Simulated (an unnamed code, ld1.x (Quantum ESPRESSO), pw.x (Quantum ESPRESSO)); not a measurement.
**From atom to crystal: ultrasoft potential for boron**

B (Z = 5), ultrasoft, made with ld1.x (Quantum ESPRESSO) 7.5 (LDA (PW92), scalar-relativistic). Core [He], reference 2s2 2p1. Waves: 2s (bound): rcut 1.05, rcutus 1.15 bohr; 2s channel at 0.6 Ry: rcut 1.05, rcutus 1.15 bohr; 2p (bound): rcut 1.95, rcutus 2.25 bohr; 2p channel at 0.85 Ry: rcut 1.95, rcutus 2.25 bohr. Local part: all-electron potential smoothed inside 0.95 bohr (lloc = -2). Core correction: Bessel-smoothed model core inside 0.55 bohr. Augmentation charge: built from norm-conserving waves at rcut, not smoothed further.

Crystal test: sc B in pw.x 7.5, no spin, 17³ k-points, Fermi–Dirac smearing 0.01 Ry, cutoffs 40/600 Ry. The reference is all-electron LAPW (unnamed code) with the same functional, mesh and smearing; V0 and B0 come from Birch–Murnaghan fits to the pressures at five volumes. Errors are pseudo minus all-electron; Δ is the rms difference of the E(V) curves that follow from these fits, minima aligned, over ±6 % about the mean V0. Mesh and smearing are coarse, so the numbers serve the comparison and aren't converged zero-temperature values; the lattice is a test structure that the element need not adopt.

```json
{"V (Å³/atom)": "6.193", "P all-electron (GPa)": "12.68", "P pseudo (GPa)": "38.78"}
{"V (Å³/atom)": "6.356", "P all-electron (GPa)": "5.37", "P pseudo (GPa)": "30.53"}
{"V (Å³/atom)": "6.519", "P all-electron (GPa)": "-1.14", "P pseudo (GPa)": "23.09"}
{"V (Å³/atom)": "6.682", "P all-electron (GPa)": "-6.94", "P pseudo (GPa)": "16.38"}
{"V (Å³/atom)": "6.845", "P all-electron (GPa)": "-12.11", "P pseudo (GPa)": "10.33"}
```

All-electron: a0 = 1.865 Å (V0 = 6.49 Å³/atom), B0 = 249.7 GPa.

Pseudopotential: mean pressure error (GPa): +24.25. The pressure does not cross zero within the volumes sampled, so no fit is given. The largest radius (2.25 bohr) exceeds half the bond length (1.77 bohr), so the spheres overlap, which is one possible source of error among others. This is a poor potential for the solid. The atomic tests give no hint of an error of this size, and its cause was not traced. The logarithmic derivative shows an extra or strongly shifted pseudo pole above the reference energy (p near 0.93 Ry).

Problem. At the middle volume, how do free energy and pressure move when the wave cutoff is lowered (ecutrho held at 600 Ry)?

Solution.

```tsv
cutoff (Ry)	shift of F (meV/atom)	shift of P (GPa)
18	+113.0	-6.87
24	+31.2	-3.09
32	+2.0	-0.36
```

The run at the middle volume (165 k-points, 6 iterations) took about 2 s on one core of a shared host (Neoverse-V1, 32 threads, 247 GiB, load 9).
